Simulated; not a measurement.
## Two states of ZrVSi

```xyz
6
Lattice="3.7744 0.0000 0.0000 0.1729 3.7346 0.0000 0.0000 0.0000 23.2903" Properties=species:S:1:pos:R:3 pbc="T T T"
V     0.2374    3.4491   10.1904
V     2.3041    1.6752   10.3146
Zr    2.2475    3.4974   14.7903
Zr    0.4672    1.5382   13.0119
Si    2.3322    3.5783   12.0006
Si    3.5493    1.8576    8.5000
```

Method: r2SCAN, with U_eff = 5.1 eV on V d (atomic projectors), dipole correction along c; PAW, plane waves to 500 eV, 5×5×1 Γ-centred mesh, fermi-dirac occupations (width 0.0273 eV), atoms fixed.

State A: V1 down, V2 up (collinear spin). State B: no moments (no spin polarisation).

Problem. Which state is lower, and how do they differ?

Solution. State A is lower by 485.1 meV an atom at zero smearing; in free energy at this smearing B lies +484.3 meV an atom from A.

```
state  free energy (meV/atom)  largest moment in a small sphere (μB)  net moment (μB/cell)  gap on mesh (eV)  pressure (GPa)  largest force (eV/Å)
    A                     0.0                                   2.51                  0.13             metal             2.7                  4.00
    B                   484.3                                   0.00                  0.00             metal             0.6                  3.61
```

Origin: a slab in vacuum, so it need not be a known compound. Caveats: the exchange-correlation potential is rough where the density is thin; the k mesh is coarse if the cell is a metal; atoms or cell far from equilibrium; stress is the mean over slab and vacuum.

Run times: of two timed runs behind this (inputs of 6 atoms), the shorter took 3.6 min of wall time and the longer 5 min, on one thread (processor not recorded). The program was a development build.
